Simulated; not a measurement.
The cell is B4Sb3N, ordered on the zincblende lattice (I-42m) with 8 atoms a cell; cell and atoms were relaxed with r2SCAN. Space group I-42m (No. 121), tetragonal; a = 4.919 Å, c = 9.453 Å in the conventional setting, 14.30 Å³ an atom. N has 4 B at 1.62 Å; B has 1 N at 1.62 Å and 3 Sb at 2.26–2.42 Å; Sb has 4 B at 2.26 Å; Sb has 4 B at 2.42 Å.

```cif
data_structure
_symmetry_space_group_name_H-M 'P 1'
_symmetry_Int_Tables_number 1
_cell_length_a 5.8685
_cell_length_b 5.8685
_cell_length_c 5.8685
_cell_angle_alpha 130.442
_cell_angle_beta 130.442
_cell_angle_gamma 72.701
_cell_volume 114.37
loop_
_atom_site_label
_atom_site_type_symbol
_atom_site_fract_x
_atom_site_fract_y
_atom_site_fract_z
_atom_site_occupancy
N1 N 0.00000 0.00000 0.00000 1
B1 B 0.71131 0.71131 0.63469 1
Sb1 Sb 0.25000 0.75000 0.50000 1
B2 B 0.92338 0.28869 0.00000 1
Sb2 Sb 0.50000 0.50000 0.00000 1
B3 B 0.07662 0.07662 0.36531 1
Sb3 Sb 0.75000 0.25000 0.50000 1
B4 B 0.28869 0.92338 0.00000 1
```

The questions ask for values computed with an electronic-structure code on this geometry. The calculation is spin-unpolarised, and the structure need not be a phase that has been made.

Question: Is there a gap with PBE, and of what kind?

Answer: PBE gives an indirect gap of 0.46 eV, from X to Γ–M (0.30 of the way from Γ); the least direct gap is 0.59 eV at X.

Question: What does r2SCAN give for the gap (8×8×8 mesh)?

Answer: r2SCAN gives an indirect gap of 0.67 eV, from X to Γ–M (0.32 of the way from Γ); the least direct gap is 0.75 eV at X. The gap differs by +0.21 eV from PBE's.

Question: What does HSE06 give for the gap (4×4×4 mesh)?

Answer: The HSE06 gap is indirect, 1.01 eV (X to Γ–M (0.32 of the way from Γ)), below the direct gap of 1.14 eV at X. The gap differs by +0.55 eV from PBE's.

Question: What does PBE0 give for the gap (4×4×4 mesh)?

Answer: The PBE0 gap is indirect, 1.66 eV (X to Γ–M (0.32 of the way from Γ)), below the direct gap of 1.79 eV at X. The gap differs by +1.20 eV from PBE's.

Question: Roughly how does the cost of the PBE0 run (4×4×4) compare with r2SCAN's (8×8×8)?

Answer: About 6 times as much (6 core-minutes against 60 core-seconds, on 4 threads of Arm Neoverse V1, with other jobs on the host).

Spin-orbit coupling is left out, which matters wherever the heavy atoms make up the band edges.

Where an edge lies off the special points, it is a point of the mesh or the k point where a search put PBE's edge or least direct gap, reused for the other functionals, whose own edges may lie a little apart; PBE's own value is read along its path and can be a few hundredths of an eV high.

The meshes of the hybrids are coarse, so their gaps aren't converged to the digits shown.
